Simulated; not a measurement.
## RaAlGeH (space group P3m1, from a cell of BaAlGeH)

Level of theory: DFT, PBEsol, scalar-relativistic, no spin polarisation; plane waves to 600 eV with PAW datasets, 6×6×4 k-mesh, Gaussian smearing of 0.05 eV; PAW files: the program's generated set soft_2.

```
Ra Al Ge H
1.0
     4.37907    0.00000    0.00000
    -2.18954    3.79239    0.00000
     0.00000    0.00000    5.31654
Ra Al Ge H
1 1 1 1
Cartesian
  0.0000 0.0000 0.0170
  2.1895 1.2641 2.8644
  0.0000 2.5283 2.4380
  2.1895 1.2641 4.5954
```

The start was a prototype's sites filled with these elements, not a measured cell.

The run above is the reference. The same cell was run again with other input settings; several of them aren't fit for production, so the rows show the settings' effect and aren't properties of the material.

| keys changed | outcome | ΔE (meV/atom) | P (GPa) | gap on the mesh (eV) | cell moment (μB) | largest force component (eV/Å) | SCF iterations | rough core-seconds | new warnings |
| --- | --- | --- | --- | --- | --- | --- | --- | --- | --- |
| none (reference) | converged | 0.0 | -0.1 | 0.84 | – | 0.008 | – | – | – |
| scf.eigensolver.kind: "davidson"; basis.precision: "f64"; basis.xc_grid: 1 | converged | 0.0 | -0.1 | 0.84 | – | 0.008 | 8 | 5 | – |
| crystal.symmetry: {"detect": false}; scf.lower_state_search: "standard"; basis.ecutrho_ratio: 5 → 4 | converged | 0.0 | -0.1 | 0.84 | – | 0.008 | 9 | 14 | cutoff below recommended |

These changes also left energy (to 0.1 meV/atom), pressure, gap, moment and forces as in the reference: scf.lower_state_search: "light"; scf.convergence.dr2_threshold: 1e-05; scf.n_extra_bands: 4 | scf.eigensolver.kind: "davidson"; basis.precision: "f64".

ΔE is the energy with the smearing extrapolated to zero. It is left out where the change alters the Hamiltonian or the spin treatment. The varied runs start from atomic densities (corrected by the program's trained start where that serves), with the default search for lower states unless a row changes it.

Question: What happens with these changes: hamiltonian.pseudopotentials: {"kind": "nc", "accuracy": "standard"}; scf.convergence.dr2_threshold: 1e-11?

Answer: outcome refused, SCF iterations 0, rough core-seconds 0.1.

1 further run (cut off, refused for memory, with changed atoms or starts, or in doubt) is left out.

For this crystal the k-mesh misses a band edge: under PBEsol at the relaxed cell a band path gives a gap of 0.77 eV where the mesh alone gives 0.84 eV, so gaps on the mesh are upper bounds.

Of the reference: Semilocal functionals underestimate band gaps, commonly by a third or more. For elements this heavy, spin–orbit coupling would shift levels and gaps; it isn't included here.

Hardware used for the timed runs behind this: 4 threads of AMD EPYC 9R45 (Zen 5). The hosts were shared with other jobs. The program was a development build.
